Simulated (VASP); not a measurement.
# LaP in VASP: one cell, several levels of theory, part 2 of 2

VASP 6.6.1, plane waves, PAW.

## 3. Single point with r2SCAN

INCAR reads:

```
ENCUT = 520.000000
SIGMA = 0.020000
EDIFF = 1.00e-07
ALGO = Normal
METAGGA = R2SCAN
PREC = Accurate
IBRION = -1
ISIF = 2
ISMEAR = -1
NBANDS = 15
NELM = 120
NSW = 0
LASPH = .TRUE.
LCHARG = .FALSE.
LWAVE = .FALSE.
LREAL = .FALSE.
```

KPOINTS reads:

```
KPOINTS created by Atomic Simulation Environment
0
Gamma
8 8 8
0 0 0
```

KPOINTS_OPT reads:

```
special points
6
Reciprocal
0.0000000000 0.0000000000 0.0000000000 1
0.5000000000 0.0000000000 0.5000000000 1
0.6250000000 0.2500000000 0.6250000000 1
0.3750000000 0.3750000000 0.7500000000 1
0.5000000000 0.5000000000 0.5000000000 1
0.5000000000 0.2500000000 0.7500000000 1
```

POSCAR reads:

```
La P
 1.0000000000000000
     0.0000000000000000    3.1622830549000001    3.0374441022999998
     3.1622830549000001    0.0000000000000000    3.0374441022999998
     3.1622830549000001    3.1622830549000001    0.0000000000000000
 La  P
   1   1
Cartesian
  0.0000000000000000  0.0000000000000000  0.0000000000000000
  3.1622830549000001  3.1622830549000001  3.0374441022999989
```

Started as:

```sh
$ mpirun -np 1 vasp_std
```

Printed to the terminal (iteration lines stand in OSZICAR):

```text
POSCAR found type information on POSCAR LaP
 POSCAR found :  2 types and       2 ions
 -----------------------------------------------------------------------------
|                                                                             |
|                                                                             |
|     You enforced a specific xc type in the INCAR file but a different       |
|     I HOPE YOU KNOW WHAT YOU ARE DOING!                                     |
|                                                                             |
 -----------------------------------------------------------------------------

 LDA part: xc-table for (None), standard interpolation
 POSCAR, INCAR and KPOINTS ok, starting setup
 FFT: planning ... GRIDC
 FFT: planning ... GRID_SOFT
 FFT: planning ... GRID
 WAVECAR not read
 entering main loop
 Start KPOINTS_OPT (optional k-point list driver)
k-point batch [1-6\6]
```

OSZICAR (excerpt; [...] marks lines left out):

```text
N       E                     dE             d eps       ncg     rms          rms(c)
DAV:   1     0.104087042986E+03    0.10409E+03   -0.58849E+03  1770   0.137E+03
DAV:   2    -0.325368377206E+02   -0.13662E+03   -0.12378E+03  2309   0.203E+02
DAV:   3    -0.458283596153E+02   -0.13292E+02   -0.12962E+02  2558   0.103E+02
DAV:   4    -0.465165191665E+02   -0.68816E+00   -0.68517E+00  3290   0.176E+01
DAV:   5    -0.465376194700E+02   -0.21100E-01   -0.21085E-01  2356   0.288E+00    0.448E+00
DAV:   6    -0.422211871826E+02    0.43164E+01   -0.16918E+00  2879   0.837E+00    0.333E+00
DAV:   7    -0.422649265028E+02   -0.43739E-01   -0.89943E-01  3214   0.527E+00    0.164E+00
DAV:   8    -0.422865772601E+02   -0.21651E-01   -0.45513E-01  3102   0.401E+00    0.834E-01
DAV:   9    -0.422693924801E+02    0.17185E-01   -0.10465E-01  2972   0.182E+00    0.260E-01
DAV:  10    -0.422689829736E+02    0.40951E-03   -0.13042E-02  3349   0.746E-01    0.178E-01
[... 13 lines left out ...]
   1 F= -.42269284E+02 E0= -.42269280E+02  d E =-.797789E-05
       N       E                     dE             ncg
DAV:   1     0.175950645824E+04   -0.23695E+04      180
DAV:   2     0.959654756533E+03   -0.79985E+03      235
DAV:   3     0.881685467670E+03   -0.77969E+02      277
DAV:   4     0.878577911113E+03   -0.31076E+01      339
DAV:   5     0.878513519284E+03   -0.64392E-01      229
DAV:   6     0.878505003799E+03   -0.85155E-02      339
DAV:   7     0.878504823504E+03   -0.18029E-03      236
DAV:   8     0.878504799715E+03   -0.23789E-04      339
DAV:   9     0.878504799081E+03   -0.63389E-06      208
DAV:  10     0.878504798999E+03   -0.81851E-07      253
```

OUTCAR, selected sections:

```text
k-points           NKPTS =     59   k-points in BZ     NKDIM =     59   number of bands    NBANDS=     15

   NELECT =      16.0000    total number of electrons

   dimension x,y,z NGX =    36 NGY =   36 NGZ =   36
   dimension x,y,z NGXF=    72 NGYF=   72 NGZF=   72

  energy-cutoff  :      520.00
  volume of cell :       60.75
      direct lattice vectors                 reciprocal lattice vectors
     0.000000000  3.162283055  3.037444102    -0.158113613  0.158113613  0.164612083
     3.162283055  0.000000000  3.037444102     0.158113613 -0.158113613  0.164612083
     3.162283055  3.162283055  0.000000000     0.158113613  0.158113613 -0.164612083

 k-points in reciprocal lattice and weights: KPOINTS created by Atomic Simulation Env
   0.00000000  0.00000000  0.00000000       0.002
   0.12500000 -0.00000000  0.00000000       0.016
   0.25000000 -0.00000000  0.00000000       0.016
   0.37500000  0.00000000  0.00000000       0.016
   0.50000000 -0.00000000  0.00000000       0.008
   0.12500000  0.12500000  0.00000000       0.004
   0.25000000  0.12500000  0.00000000       0.016
   0.37500000  0.12500000  0.00000000       0.016
[... 51 more k-points ...]

 E-fermi :   5.7468

 k-point     1 :       0.0000    0.0000    0.0000
  band No.  band energies     occupation
      1     -27.7635      2.00000
      2     -10.8578      2.00000
      3     -10.8578      2.00000
      4     -10.8503      2.00000
      5      -3.8483      2.00000
      6       5.5447      1.99992
      7       5.5447      1.99992
      8       5.6501      1.98422
      9       7.4626      0.00000
     10       7.4626      0.00000
     11       7.7620      0.00000
     12       8.1591      0.00000
     13       8.2485      0.00000
     14       8.2965      0.00000
     15       8.7370      0.00000

 k-point     2 :       0.1250   -0.0000    0.0000
  band No.  band energies     occupation
      1     -27.7592      2.00000
      2     -10.9281      2.00000
      3     -10.8648      2.00000
      4     -10.8561      2.00000
      5      -3.6870      2.00000
      6       4.9514      2.00000
      7       5.1677      2.00000
      8       5.2310      2.00000
      9       7.5362      0.00000
     10       7.6678      0.00000
     11       7.8539      0.00000
     12       8.3900      0.00000
     13       8.4502      0.00000
     14       8.4640      0.00000
     15       8.7432      0.00000

 k-point     3 :       0.2500   -0.0000    0.0000
  band No.  band energies     occupation
      1     -27.7486      2.00000
      2     -11.0957      2.00000
      3     -10.8814      2.00000
      4     -10.8636      2.00000
      5      -3.2863      2.00000
      6       3.8701      2.00000
      7       4.5508      2.00000
      8       4.5728      2.00000
      9       7.6881      0.00000
     10       8.0831      0.00000
     11       8.1632      0.00000
     12       8.5518      0.00000
     13       8.5910      0.00000
     14       8.6130      0.00000
     15       8.7477      0.00000

 k-point     4 :       0.3750    0.0000    0.0000
  band No.  band energies     occupation
      1     -27.7379      2.00000
      2     -11.2531      2.00000
      3     -10.8979      2.00000
      4     -10.8709      2.00000
      5      -2.8578      2.00000
      6       2.9977      2.00000
      7       4.1005      2.00000
      8       4.1089      2.00000
      9       7.9914      0.00000
     10       8.3387      0.00000
     11       8.3614      0.00000
     12       8.5982      0.00000
     13       8.6247      0.00000
     14       8.6745      0.00000
     15       8.7518      0.00000

 k-point     5 :       0.5000   -0.0000    0.0000
  band No.  band energies     occupation
      1     -27.7335      2.00000
      2     -11.3157      2.00000
      3     -10.9047      2.00000
      4     -10.8739      2.00000
      5      -2.6669      2.00000
      6       2.6601      2.00000
      7       3.9343      2.00000
      8       3.9537      2.00000
      9       8.1707      0.00000
     10       8.3959      0.00000
     11       8.4073      0.00000
     12       8.6096      0.00000
     13       8.6321      0.00000
     14       8.6896      0.00000
     15       8.7535      0.00000

 k-point     6 :       0.1250    0.1250    0.0000
  band No.  band energies     occupation
      1     -27.7571      2.00000
      2     -10.9270      2.00000
      3     -10.8798      2.00000
      4     -10.8798      2.00000
      5      -3.6110      2.00000
      6       4.5074      2.00000
      7       5.3153      2.00000
      8       5.3153      2.00000
      9       7.2773      0.00000
     10       7.9629      0.00000
     11       7.9629      0.00000
     12       8.2378      0.00000
     13       8.4034      0.00000
     14       8.4913      0.00000
     15       8.7827      0.00000

 k-point     7 :       0.2500    0.1250    0.0000
  band No.  band energies     occupation
      1     -27.7483      2.00000
      2     -11.0556      2.00000
      3     -10.9023      2.00000
      4     -10.8843      2.00000
      5      -3.3218      2.00000
      6       3.7934      2.00000
      7       4.8107      2.00000
      8       4.9366      2.00000
      9       7.1983      0.00000
     10       8.2259      0.00000
     11       8.2659      0.00000
     12       8.4462      0.00000
     13       8.5229      0.00000
     14       8.6018      0.00000
     15       8.7621      0.00000

 k-point     8 :       0.3750    0.1250    0.0000
  band No.  band energies     occupation
      1     -27.7377      2.00000
      2     -11.2043      2.00000
      3     -10.9188      2.00000
      4     -10.8941      2.00000
      5      -2.9830      2.00000
      6       3.2305      2.00000
      7       4.2235      2.00000
      8       4.4367      2.00000
      9       7.5256      0.00000
     10       8.3679      0.00000
     11       8.4051      0.00000
     12       8.5643      0.00000
     13       8.5916      0.00000
     14       8.6658      0.00000
     15       8.7455      0.00000

[... the tables of k-points 9 to 59 left out ...]

  Total       -2.4700478     -2.4700478     -1.0159978      0.0000000      0.0000000     -0.0000000
  in kB      -65.1442620    -65.1442620    -26.7956063      0.0000000      0.0000000     -0.0000000
  external PRESSURE =     -52.3613767 kB  Pullay stress =       0.0000000 kB

 POSITION                                       TOTAL-FORCE (eV/Angst)
 -----------------------------------------------------------------------------------
      0.00000      0.00000      0.00000        -0.000000     -0.000000     -0.000000
      3.16228      3.16228      3.03744         0.000000      0.000000      0.000000
 -----------------------------------------------------------------------------------
    total drift:                                0.000000     -0.000000      0.000000

  FREE ENERGIE OF THE ION-ELECTRON SYSTEM (eV)
  ---------------------------------------------------
  free  energy   TOTEN  =       -42.2692843287 eV

  energy  without entropy=      -42.2692763508  energy(sigma->0) =      -42.26928034
```

Hardware: 1 MPI rank of Intel Xeon 6975P-C, shared host.

The levels at the points of KPOINTS_OPT are read from vasprun.xml.

Band energies at the special points (eV, zero at the top of v, the last band that the electrons fill by count):

| point | v−1 | v | c | c+1 |
| --- | --- | --- | --- | --- |
| Γ | -0.11 | 0.00 | 1.81 | 1.81 |
| X | -0.41 | -0.28 | 0.22 | 2.86 |
| U | -1.36 | -1.07 | 1.55 | 2.79 |
| K | -1.09 | -1.07 | 1.49 | 2.76 |
| L | -1.72 | -1.70 | 2.52 | 2.75 |
| W | -1.26 | -1.03 | 2.20 | 2.24 |

The r2SCAN gap is 0.21 eV and indirect (Γ to (0.50, 0.50, 0.00)), with 0.50 eV as the least direct one. The pressure is -5.24 GPa; the forces vanish within 0.01 eV/Å.

## 4. What came out

What follows sums up all 2 parts.

```
 level  gap (eV)  pressure (GPa)  unnamed: gap (eV)  unnamed: pressure (GPa)
   PBE     -0.01           -5.34              0.00                   -5.23
r2SCAN      0.21           -5.24              0.21                   -5.04
```

A negative gap is an overlap of bands.

In words: The gap spans -0.01 eV (PBE) to 0.21 eV (r2SCAN). Spin-orbit coupling is left out, though the cell holds La (Z = 57); in an element this heavy it can shift bands and gaps by tenths of an eV. The two programs agree on the gap within 0.02 eV, far less than the spread between functionals. Each program uses its own PAW datasets and cutoff.

Wall times with 2 atoms in the input: PBE single point, 31 s; r2SCAN single point, 2.9 min. They ran on one MPI rank of Intel Xeon 6975P-C. Each time covers all that its run computed. The machines were shared, so the times are rough.
